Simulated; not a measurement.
The calculation used DFT PBE, scalar-relativistic, plane waves, PAW. All cells share a 420 eV cutoff and Γ-centred k meshes spaced about 0.3 Å⁻¹ or finer (0.25 for metals, 2π included). No spin polarisation.

This relaxed K2NaLaN2 cell comes from a structure search over trial cells.

```cif
data_structure
_symmetry_space_group_name_H-M 'Cm'
_symmetry_Int_Tables_number 8
_cell_length_a 20.9354
_cell_length_b 3.9934
_cell_length_c 4.6628
_cell_angle_alpha 90.000
_cell_angle_beta 90.422
_cell_angle_gamma 90.000
_cell_volume 389.82
loop_
_atom_site_label
_atom_site_type_symbol
_atom_site_symmetry_multiplicity
_atom_site_Wyckoff_symbol
_atom_site_fract_x
_atom_site_fract_y
_atom_site_fract_z
_atom_site_occupancy
K1 K 2 a 0.10700 0.50000 0.74575 1
K2 K 2 a 0.39469 0.00000 0.25397 1
Na1 Na 2 a 0.27663 0.50000 0.75085 1
La1 La 2 a 0.23074 0.00000 0.24953 1
N1 N 2 a 0.29601 0.50000 0.25155 1
N2 N 2 a 0.19492 0.00000 0.74834 1
```

Q: Is it a true minimum?

A: As far as tested, yes. The phonons at Γ show no imaginary mode. (Phonon run: 8×8×8 k mesh, Gaussian smearing of 0.10 eV.) After random moves of the atoms it relaxes back. Other q points weren't tested. The optical modes at Γ run from 46 to 394 cm⁻¹. K on its first site is surrounded by 2 N at 2.72 Å, 1 Na at 3.55 Å, 2 K at 3.99 Å and 4 La at 4.02 Å; around Na lie 2 N at 2.37 Å, 2 N at 2.63 Å, 4 La at 3.22 Å, 1 K at 3.55 Å and 4 K at 3.94 Å; La is surrounded by 4 N at 2.42–2.45 Å, 4 Na at 3.22 Å, 1 K at 3.43 Å, 2 La at 3.99 Å and 4 K at 4.02 Å; N on its first site has 2 Na at 2.37 Å, 2 La at 2.42 Å and 2 K at 2.87 Å; 2 more sites not described.

Phonons of metals hang on the k mesh and the smearing.

Wall time of the runs, where recorded: PBE cell relaxation (6 atoms), 14 min on one thread; PBE phonon run, 18 min on 3 threads. They ran on Arm Neoverse V1. Launch command of the longer: `dft run input.yaml --threads 3 --pin off --max-ram 7680MiB --backend cpu --events-out ev --progress --plain --runs-dir out`. The times give a sense of scale, and aren't a controlled comparison. The hosts were shared, and the program was a development build.
